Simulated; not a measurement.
# Ga2AsP: the cell at several levels of theory, part 2 of 2

The system is an ordered 4-atom cell of Ga2AsP on the rocksalt lattice (R-3m), a generated structure that needn't be the ground state.

Plane waves.

## (3) Relaxation with r2SCAN

The cell of step 2 is the starting point.

input.yaml reads:

```yaml
crystal:
  lattice:
    - [1.8490229014, 1.0675338699, 6.194558707]
    - [-1.8490229014, 1.0675338699, 6.194558707]
    - [0.0, -2.1350677397, 6.194558707]
  atoms:
    - { symbol: P, position: [1.0, 0.0, 0.0] }
    - { symbol: As, position: [0.5, 0.5, 0.5] }
    - { symbol: Ga, position: [0.2562615534, 0.2562615534, 0.2562615534] }
    - { symbol: Ga, position: [0.7437384466, 0.7437384466, 0.7437384466] }
kpoints:
  mp_grid: { grid: [8, 8, 8] }
hamiltonian:
  xc: r2scan
scf:
  occupations: { method: fermi_dirac, width: 0.02 }
relax:
  f_tol: 0.005
  cell: {}
```

Started as:

```console
$ dft run input.yaml --threads 2 --pin off --max-ram 2211MiB --backend cpu --events-out ev --progress --plain --runs-dir out
```

Log:

```text
Warning: RAYON_NUM_THREADS=2 ignored (pool sized by the plan → 2); use --threads N
basis.fft_grid_basis auto: the FFT boxes are laid along the combinations [[1, 0, -1], [0, 1, -1], [0, 0, 1]] of the cell's own vectors, 3.698, 3.698 and 6.552 Å long. The dense box has 27×27×48 points. Along the cell's own vectors, as sized, it would have 48×48×48, 3.16 times as many. Of the 12 symmetry operations that the crystal satisfies within crystal.symmetry.tolerance (time reversal apart; of a slab, those that keep its plane) the dense box along the cell's own vectors carries 12, and the one as laid loses 8 of those. basis.fft_grid_basis: typed keeps the cell's own vectors: state it where this run's energies or levels are differenced outside the engine with another run's, or held beside a run that keeps those vectors.
Engine: dft, aarch64-unknown-linux-gnu
Pseudopotentials: kind: paw
Pseudopotential: P, paw, valence charge 5, recommended cutoff 500 eV (meta_gga), P.paw
Pseudopotential: As, paw, valence charge 15, recommended cutoff 500 eV (meta_gga), As.paw
Pseudopotential: Ga, paw, valence charge 13, recommended cutoff 500 eV (meta_gga), Ga.paw
Functional definition: r2SCAN
  parameter k0 = 0.174
  parameter k1 = 0.065
  parameter a1 = 4.9479
  exchange = r2scan_x(k0 = k0, k1 = k1, a1 = a1)
  correlation = r2scan_c
Crystal: 4 atoms, lattice volume = 73.364 Å³
Basis set: ecut = 500 eV, 1865 PW (Γ), FFT grids on a1−a3, a2−a3, a3, exchange–correlation on 108×108×192 points (64 copies of the dense FFT grid, shifted against one another)
Bands: 28, of which v1, the nominal top of the filled ones, is band 23 counted from 1 (22 counted from 0)
Symmetry: 12 space group operations
Space group: R-3m (ITA 166), of the structure as read, at distance tolerance 4.2e-5 Å
k-points: 65 of 512
Non-local potential: P, projectors of the file, l = 0: 2, l = 1: 2, l = 2: 2
Non-local potential: As, projectors of the file, l = 0: 2, l = 1: 2, l = 2: 3, l = 3: 1
Non-local potential: Ga, projectors of the file, l = 0: 2, l = 1: 2, l = 2: 3, l = 3: 1
PAW form: soft (Blöchl's): semilocal exchange-correlation on the pseudo side does not see the compensation charge
PAW frozen core: P, regenerated for the run's functional (the file was generated under x = pbe(κ = 0.804, μ = 0.2195149727645171), c = pbe(β = 0.06672455060314922))
PAW frozen core: As, regenerated for the run's functional (the file was generated under x = pbe(κ = 0.804, μ = 0.2195149727645171), c = pbe(β = 0.06672455060314922))
PAW frozen core: Ga, regenerated for the run's functional (the file was generated under x = pbe(κ = 0.804, μ = 0.2195149727645171), c = pbe(β = 0.06672455060314922))
PAW one-centre angular grid: P, 302 points (default); XC on 160 Gauss nodes
PAW one-centre angular grid: As, 590 points (default); XC on 160 Gauss nodes
PAW one-centre angular grid: Ga, 590 points (default); XC on 160 Gauss nodes
Initial density: superposition of atomic densities (neutral atoms: chi_scale 0, normalization atom), corrected by the library's trained network
Initial wavefunctions: pseudopotential atomic-orbital guess
Functional: x = r2scan, c = r2scan; τ floored in thin density (d = 2e-4 eV/Å³)
SCF iter   1: F=—  HF=-13204.372715 eV  |F-HF|=—  |Δ(HF+E_count)|=         —  Δρ=7.75e-3  dr2=2.12e-2  dr2_τ=5.53e-3  ethr=1.77e-3  ⟨swp⟩=6.4  Hψ=8118  notcnv=0
preconditioner: auto → Kerker (q_TF=auto, 2.524 Å⁻¹)  [metal: Δε(μ)=0.024 eV  Ē_g=14.750 eV  σ=0.020 eV  W_gap=0.28  n_scr=22 (ndim 8)  ℏωp=26.0 eV  f_vac=0.000  D(μ)=1.74/eV (n_scr^D=10)]
SCF iter   2: F=—  HF=-13204.413143 eV  |F-HF|=—  |Δ(HF+E_count)|=   4.04e-2  Δρ=2.37e-3  dr2=2.30e-3  dr2_τ=1.30e-4  ethr=4.61e-5  ⟨swp⟩=3.0  Hψ=4369  notcnv=0  defer=35
SCF iter   3: F=—  HF=-13204.413082 eV  |F-HF|=—  |Δ(HF+E_count)|=   6.10e-5  Δρ=1.91e-3  dr2=1.39e-3  dr2_τ=2.45e-5  ethr=5.00e-6  ⟨swp⟩=2.0  Hψ=2976  notcnv=0  defer=35
SCF iter   4: F=—  HF=-13204.413208 eV  |F-HF|=—  |Δ(HF+E_count)|=   1.26e-4  Δρ=4.26e-4  dr2=1.19e-4  dr2_τ=2.40e-6  ethr=3.01e-6  ⟨swp⟩=3.0  Hψ=3446  notcnv=0  defer=35
SCF iter   5: F=—  HF=-13204.413201 eV  |F-HF|=—  |Δ(HF+E_count)|=   7.37e-6  Δρ=1.35e-4  dr2=1.52e-5  dr2_τ=3.88e-7  ethr=2.59e-7  ⟨swp⟩=2.0  Hψ=3266  notcnv=0  defer=35
SCF iter   6: F=—  HF=-13204.413203 eV  |F-HF|=—  |Δ(HF+E_count)|=   2.58e-6  Δρ=5.76e-5  dr2=4.31e-6  dr2_τ=8.83e-8  ethr=3.30e-8  ⟨swp⟩=2.0  Hψ=3240  notcnv=0  defer=35
SCF iter   7: F=—  HF=-13204.413204 eV  |F-HF|=—  |Δ(HF+E_count)|=   5.17e-7  Δρ=1.48e-5  dr2=4.28e-7  dr2_τ=3.82e-9  ethr=9.37e-9  ⟨swp⟩=2.0  Hψ=2292  notcnv=0  defer=35
SCF iter   8: F=-13204.413204 eV  HF=-13204.413204 eV  |F-HF|=5.07e-10  |Δ(HF+E_count)|=   4.32e-8  Δρ=5.57e-6  dr2=3.43e-8  dr2_τ=5.16e-10  ethr=2.17e-10  ⟨swp⟩=5.0  Hψ=6453  notcnv=0
SCF 1 converged in 8 iterations: F = -13204.413204 eV  dr2 = 3.43e-8
relax step   1: F+E_penalty+E_count = -13204.41320392 eV  Δ(F+E_penalty+E_count) = +0.000e0 eV  max|allowed force component| = 5.571e-2 eV/Å  Δτ_max = 0.0000 Å  P = -2.371 GPa  Ω = 73.364 Å³  (8 SCF iters, dr2 threshold 1.00e-7 eV, accepted)
Crystal: 4 atoms, lattice volume = 70.899 Å³
Basis set: ecut = 500 eV, 1799 PW (Γ), FFT grids on a1−a3, a2−a3, a3, exchange–correlation on 108×108×192 points (64 copies of the dense FFT grid, shifted against one another)
Initial density: handed on by an earlier stage of this run
Initial wavefunctions: those handed on with the density
iter 1 solved again at ethr=3.22e-6 eV; its pass at ethr=3.10e-3 eV (dr2=1.48e-3 eV) is discarded
SCF iter   1: F=—  HF=-13204.402026 eV  |F-HF|=—  |Δ(HF+E_count)|=         —  Δρ=2.27e-3  dr2=1.50e-3  dr2_τ=7.27e-3  ethr=3.22e-6  ⟨swp⟩=2.0  Hψ=10284  notcnv=0
preconditioner: auto → Kerker (q_TF=auto, 2.539 Å⁻¹)  [metal: Δε(μ)=0.006 eV  Ē_g=14.780 eV  σ=0.020 eV  W_gap=0.07  n_scr=22 (ndim 8)  ℏωp=26.5 eV  f_vac=0.000  D(μ)=1.80/eV (n_scr^D=16)]
SCF iter   2: F=—  HF=-13204.429241 eV  |F-HF|=—  |Δ(HF+E_count)|=   2.72e-2  Δρ=1.65e-3  dr2=1.27e-3  dr2_τ=1.44e-5  ethr=3.22e-6  ⟨swp⟩=2.6  Hψ=3432  notcnv=0
SCF iter   3: F=—  HF=-13204.429233 eV  |F-HF|=—  |Δ(HF+E_count)|=   7.63e-6  Δρ=8.38e-4  dr2=3.57e-4  dr2_τ=2.90e-6  ethr=2.77e-6  ⟨swp⟩=2.8  Hψ=3081  notcnv=0
SCF iter   4: F=—  HF=-13204.429314 eV  |F-HF|=—  |Δ(HF+E_count)|=   8.07e-5  Δρ=2.64e-4  dr2=5.08e-5  dr2_τ=5.58e-7  ethr=7.77e-7  ⟨swp⟩=2.3  Hψ=3286  notcnv=0
SCF iter   5: F=—  HF=-13204.429289 eV  |F-HF|=—  |Δ(HF+E_count)|=   2.54e-5  Δρ=1.19e-4  dr2=1.30e-5  dr2_τ=1.04e-7  ethr=1.10e-7  ⟨swp⟩=2.0  Hψ=3258  notcnv=0
SCF iter   6: F=—  HF=-13204.429291 eV  |F-HF|=—  |Δ(HF+E_count)|=   1.93e-6  Δρ=2.19e-5  dr2=6.61e-7  dr2_τ=1.52e-8  ethr=2.83e-8  ⟨swp⟩=3.0  Hψ=3366  notcnv=0
SCF iter   7: F=-13204.429290 eV  HF=-13204.429290 eV  |F-HF|=5.77e-8  |Δ(HF+E_count)|=   2.22e-7  Δρ=1.22e-5  dr2=1.89e-7  dr2_τ=3.08e-9  ethr=8.70e-10  ⟨swp⟩=4.9  Hψ=6680  notcnv=0
SCF 2 converged in 7 iterations: F = -13204.429290 eV  dr2 = 1.89e-7
relax step   2: F+E_penalty+E_count = -13204.42929029 eV  Δ(F+E_penalty+E_count) = -1.609e-2 eV  max|allowed force component| = 5.926e-2 eV/Å  Δτ_max = 0.0185 Å  P = +0.485 GPa  Ω = 70.899 Å³  energy of the carried Pulay correction = +6.815e-4 eV  (7 SCF iters, dr2 threshold 4.00e-7 eV, accepted)
Crystal: 4 atoms, lattice volume = 71.314 Å³
Basis set: ecut = 500 eV, 1811 PW (Γ), FFT grids on a1−a3, a2−a3, a3, exchange–correlation on 108×108×192 points (64 copies of the dense FFT grid, shifted against one another)
iter 1 solved again at ethr=5.25e-7 eV; its pass at ethr=3.10e-3 eV (dr2=2.42e-4 eV) is discarded
SCF iter   1: F=—  HF=-13204.428295 eV  |F-HF|=—  |Δ(HF+E_count)|=         —  Δρ=8.83e-4  dr2=2.17e-4  dr2_τ=6.86e-4  ethr=5.25e-7  ⟨swp⟩=2.6  Hψ=9662  notcnv=0
preconditioner: auto → Kerker (q_TF=auto, 2.536 Å⁻¹)  [metal: Δε(μ)=0.041 eV  Ē_g=14.754 eV  σ=0.020 eV  W_gap=0.42  n_scr=22 (ndim 8)  ℏωp=26.4 eV  f_vac=0.000  D(μ)=1.79/eV (n_scr^D=16)]
SCF iter   2: F=—  HF=-13204.430245 eV  |F-HF|=—  |Δ(HF+E_count)|=   1.95e-3  Δρ=5.64e-4  dr2=1.04e-4  dr2_τ=8.64e-7  ethr=4.72e-7  ⟨swp⟩=2.2  Hψ=3329  notcnv=0
SCF iter   3: F=—  HF=-13204.430252 eV  |F-HF|=—  |Δ(HF+E_count)|=   7.08e-6  Δρ=2.60e-4  dr2=2.79e-5  dr2_τ=2.13e-7  ethr=2.26e-7  ⟨swp⟩=2.2  Hψ=2928  notcnv=0
SCF iter   4: F=—  HF=-13204.430260 eV  |F-HF|=—  |Δ(HF+E_count)|=   8.47e-6  Δρ=7.67e-5  dr2=6.18e-6  dr2_τ=4.73e-8  ethr=6.06e-8  ⟨swp⟩=2.0  Hψ=2830  notcnv=0
SCF iter   5: F=—  HF=-13204.430259 eV  |F-HF|=—  |Δ(HF+E_count)|=   1.58e-6  Δρ=4.77e-5  dr2=2.28e-6  dr2_τ=1.30e-8  ethr=1.34e-8  ⟨swp⟩=2.0  Hψ=3296  notcnv=0
SCF iter   6: F=-13204.430259 eV  HF=-13204.430259 eV  |F-HF|=1.24e-7  |Δ(HF+E_count)|=   1.23e-7  Δρ=1.61e-5  dr2=3.06e-7  dr2_τ=2.37e-9  ethr=8.70e-10  ⟨swp⟩=3.1  Hψ=7694  notcnv=0
SCF 3 converged in 6 iterations: F = -13204.430259 eV  dr2 = 3.06e-7
relax step   3: F+E_penalty+E_count = -13204.43025871 eV  Δ(F+E_penalty+E_count) = -9.684e-4 eV  max|allowed force component| = 6.799e-3 eV/Å  Δτ_max = 0.0074 Å  P = -0.022 GPa  Ω = 71.314 Å³  energy of the carried Pulay correction = +5.653e-4 eV  (6 SCF iters, dr2 threshold 4.00e-7 eV, accepted)
Crystal: 4 atoms, lattice volume = 71.303 Å³
iter 1 solved again at ethr=6.68e-9 eV; its pass at ethr=3.10e-3 eV (dr2=3.07e-6 eV) is discarded
SCF iter   1: F=—  HF=-13204.430273 eV  |F-HF|=—  |Δ(HF+E_count)|=         —  Δρ=8.42e-5  dr2=2.95e-6  dr2_τ=6.57e-6  ethr=6.68e-9  ⟨swp⟩=3.1  Hψ=9542  notcnv=0
preconditioner: auto → Kerker (q_TF=auto, 2.536 Å⁻¹)  [metal: Δε(μ)=0.034 eV  Ē_g=14.752 eV  σ=0.020 eV  W_gap=0.36  n_scr=22 (ndim 8)  ℏωp=26.4 eV  f_vac=0.000  D(μ)=1.83/eV (n_scr^D=16)]
SCF iter   2: F=—  HF=-13204.430294 eV  |F-HF|=—  |Δ(HF+E_count)|=   2.11e-5  Δρ=5.31e-5  dr2=1.08e-6  dr2_τ=1.27e-8  ethr=6.42e-9  ⟨swp⟩=2.1  Hψ=2999  notcnv=0
SCF iter   3: F=—  HF=-13204.430295 eV  |F-HF|=—  |Δ(HF+E_count)|=   5.76e-7  Δρ=1.97e-5  dr2=2.35e-7  dr2_τ=2.82e-9  ethr=2.35e-9  ⟨swp⟩=2.8  Hψ=2926  notcnv=0
SCF iter   4: F=—  HF=-13204.430295 eV  |F-HF|=—  |Δ(HF+E_count)|=   1.51e-7  Δρ=5.90e-6  dr2=2.62e-8  dr2_τ=3.92e-10  ethr=5.10e-10  ⟨swp⟩=2.0  Hψ=2990  notcnv=0
SCF iter   5: F=-13204.430295 eV  HF=-13204.430295 eV  |F-HF|=2.51e-10  |Δ(HF+E_count)|=   1.30e-8  Δρ=2.94e-6  dr2=8.63e-9  dr2_τ=9.46e-11  ethr=2.71e-11  ⟨swp⟩=5.0  Hψ=6756  notcnv=0
SCF 4 converged in 5 iterations: F = -13204.430295 eV  dr2 = 8.63e-9
relax step   4: F+E_penalty+E_count = -13204.43029505 eV  Δ(F+E_penalty+E_count) = -3.634e-5 eV  max|allowed force component| = 5.779e-4 eV/Å  Δτ_max = 0.0005 Å  P = -0.010 GPa  Ω = 71.303 Å³  energy of the carried Pulay correction = +5.684e-4 eV  (5 SCF iters, dr2 threshold 1.25e-8 eV, accepted)
Initial wavefunctions: pseudopotential atomic-orbital guess (no wavefunctions were taken with the density)
iter 1 solved again at ethr=5.08e-7 eV; its pass at ethr=3.10e-3 eV (dr2=2.34e-4 eV) is discarded
SCF iter   1: F=—  HF=-13204.429762 eV  |F-HF|=—  |Δ(HF+E_count)|=         —  Δρ=3.50e-5  dr2=3.12e-7  dr2_τ=1.91e-7  ethr=5.08e-7  ⟨swp⟩=3.5  Hψ=12316  notcnv=0
eigensolver tolerance schedule: the retry pair's looser diagonalisation over-reported the residual by 748.57 of it (diagonalisation noise at 0.14 of the residual, at the tolerance the schedule requests for it); recorded, not acted on — ethr = c·dr2/N_el stays at c = 1.0e-1
SCF iter   2: F=—  HF=-13204.429765 eV  |F-HF|=—  |Δ(HF+E_count)|=   2.06e-6  Δρ=2.64e-5  dr2=2.48e-7  dr2_τ=8.08e-9  ethr=6.78e-10  ⟨swp⟩=2.4  Hψ=3239  notcnv=0
SCF iter   3: F=—  HF=-13204.429765 eV  |F-HF|=—  |Δ(HF+E_count)|=   3.50e-8  Δρ=6.33e-6  dr2=1.50e-8  dr2_τ=9.69e-10  ethr=5.40e-10  ⟨swp⟩=2.0  Hψ=2918  notcnv=0
SCF iter   4: F=—  HF=-13204.429765 eV  |F-HF|=—  |Δ(HF+E_count)|=   2.13e-8  Δρ=1.98e-6  dr2=2.41e-9  dr2_τ=2.75e-11  ethr=3.26e-11  ⟨swp⟩=2.0  Hψ=2988  notcnv=0
SCF iter   5: F=—  HF=-13204.429765 eV  |F-HF|=—  |Δ(HF+E_count)|=   1.26e-9  Δρ=9.59e-7  dr2=3.80e-10  dr2_τ=1.07e-11  ethr=5.23e-12  ⟨swp⟩=2.0  Hψ=3007  notcnv=0
SCF iter   6: F=—  HF=-13204.429765 eV  |F-HF|=—  |Δ(HF+E_count)|=  3.29e-10  Δρ=4.59e-7  dr2=1.15e-10  dr2_τ=1.42e-12  ethr=1.00e-12  ⟨swp⟩=2.0  Hψ=2926  notcnv=0
SCF iter   7: F=-13204.429765 eV  HF=-13204.429765 eV  |F-HF|=1.64e-11  |Δ(HF+E_count)|=  1.27e-11  Δρ=1.26e-7  dr2=1.18e-11  dr2_τ=3.54e-13  ethr=1.00e-12  ⟨swp⟩=5.0  Hψ=6465  notcnv=0
SCF 5 converged in 7 iterations: F = -13204.429765 eV  dr2 = 1.18e-11
relax step   5: F+E_penalty+E_count = -13204.42976457 eV  Δ(F+E_penalty+E_count) = +5.305e-4 eV  max|allowed force component| = 5.935e-4 eV/Å  Δτ_max = 0.0000 Å  P = -0.015 GPa  Ω = 71.303 Å³  stress off target by 3.02e-2 GPa  SCF on the basis re-selected at this cell (its energy is not comparable with the rows above)  (7 SCF iters)
basis re-selected at this cell: Δ(F+E_penalty+E_count) = +5.305e-4 eV, ΔP = -0.005 GPa vs the last step (what re-selecting the basis moved, of the pressure what is left beyond the Pulay correction that the steps carried, after the strain that the cell walked since its last selection, with what the two solves' SCF thresholds leave and, on support functions, any second-order correction that the steps lacked; it is no measure of the basis error at this ecutwfc). This SCF's stress stands 3.02e-2 GPa from its target on what of the cell is left free (relax.cell.stress_tol is 5.00e-2 GPa) and its largest allowed force component is 5.94e-4 eV/Å (relax.f_tol is 5.00e-3 eV/Å): within both
SCF converged after 7 iterations
Free energy (F): -13204.429765 eV
Harris-Foulkes:  -13204.429765 eV  (|F-HF|=1.64e-11)
Internal energy: -13204.427379 eV  (E = F + TS)
E sigma→0 (E₀):  -13204.428572 eV
Entropy (-TS):   -0.002386 eV (-0.596 meV/atom)
Fermi energy:    10.059831 eV
--- Per-component energies (eV) ---
  E_band       = -291.313419
  E_kinetic    = 403.163822
  E_local      = -5521.198369  (includes V_loc(G=0)·N_el)
  E_nonlocal   = 216.777753
  E_hartree    = 2750.783957
  E_xc         = -257.300504
  E_vxc        = -268.443740  (∫ρ·V_xc dr)
  E_paw        = -6430.611796  (= ΣΔE_a)
  E_vpaw       = -636.732652  (= ΣTr[D̂ρ^β])
  E_aug_tail   = -0.000085  (compensation charges beyond the density's cutoff)
  E_vtau       = 13.551705  (kinetic-family band-sum trace: ∫τ·v_τ [+ j·A + Jᵃ·Aᵃ] dr)
  E_ewald      = -4363.187768
  E_core_change = -2.854390  (= ΣΔE_core)
  E_smearing   = -0.002386  (= −TS)
  E_closure    = 0.000000  (closes the sum)
  Σ components = -13204.429765   (vs F -13204.429765, Δ=0.00e0)
--- Forces (eV/Å), atoms counted from 1 ---
  atom   1  P     -0.00000000     0.00000000     0.00000000
  atom   2  As     0.00000000     0.00000000    -0.00000000
  atom   3  Ga     0.00000000     0.00000000     0.00059353
  atom   4  Ga    -0.00000000    -0.00000000    -0.00059353
  max |Σ_I F_I| component: 2.17e-19 eV/Å
--- Stress (GPa, compression-positive) ---
       -0.007210      -0.000000      -0.000000
       -0.000000      -0.007210      -0.000000
       -0.000000      -0.000000      -0.030186
  P = ⅓ Tr σ = -0.0149 GPa (-0.149 kbar)
--- Relaxed structure (4 steps of the walk, 4 accepted, 1 SCFs on fresh bases) ---
  F+E_penalty+E_count = -13204.42976457 eV   max|allowed force component| = 5.935e-4 eV/Å   (the final SCF, on the basis selected at the relaxed cell)
  cell:  # Å, volume = 71.3027 Å³
    - [1.8336328577513725, 1.058648424034169, 6.12195759212877]
    - [-1.8336328577513725, 1.058648424034169, 6.12195759212877]
    - [2.399762353126848e-33, -2.117296848018924, 6.121957592137315]
  atoms:
    - { symbol: P, position: [1.0, 0.0, -5.551115123125783e-17] }
    - { symbol: As, position: [0.5, 0.5, 0.5000000000000001] }
    - { symbol: Ga, position: [0.2556345103510319, 0.2556345103510319, 0.25563451035103196] }
    - { symbol: Ga, position: [0.744365489648968, 0.744365489648968, 0.7443654896489681] }
```

Run time: 44 s. Hardware: 2 threads of Arm Neoverse V1, shared host; peak memory 0.61 GiB.

Step by step:

| step | energy change (meV/atom) | largest force (eV/Å) | pressure (GPa) | volume (Å³/atom) |
| --- | --- | --- | --- | --- |
| 1 | 0.0 | 0.0557 | -2.37 | 18.341 |
| 2 | -4.0 | 0.0593 | 0.48 | 17.725 |
| 3 | -4.3 | 0.0068 | -0.02 | 17.828 |
| 4 | -4.3 | 0.0006 | -0.01 | 17.826 |
| 5 | -4.1 | 0.0006 | -0.01 | 17.826 |

Step 5 solves the same cell on a plane-wave basis chosen anew, so the energy can jump there without a move.

The table lists every geometry solved, with passes on a fresh basis, whose energies don't compare exactly with the rows above.

```
                       before   after   change
                a (Å)   3.698   3.667  -0.83 %
                c (Å)  18.584  18.366  -1.17 %
     volume (Å³/atom)  18.341  17.826  -2.81 %
shortest distance (Å)   2.571   2.553  -0.69 %
          space group    R-3m    R-3m     same
```

## (4) Results

This closing draws on all 2 parts.

```
 level  a (Å)   c (Å)  volume (Å³/atom)  space group  SCF geometries
   PBE  3.698  18.584            18.341         R-3m               9
r2SCAN  3.667  18.366            17.826         R-3m               5
```

From the start to the first minimum the volume moved by +20.5 %. r2SCAN gives the smallest cell and PBE the largest; they differ by 2.9 % in volume, a mean of 1.0 % in length.
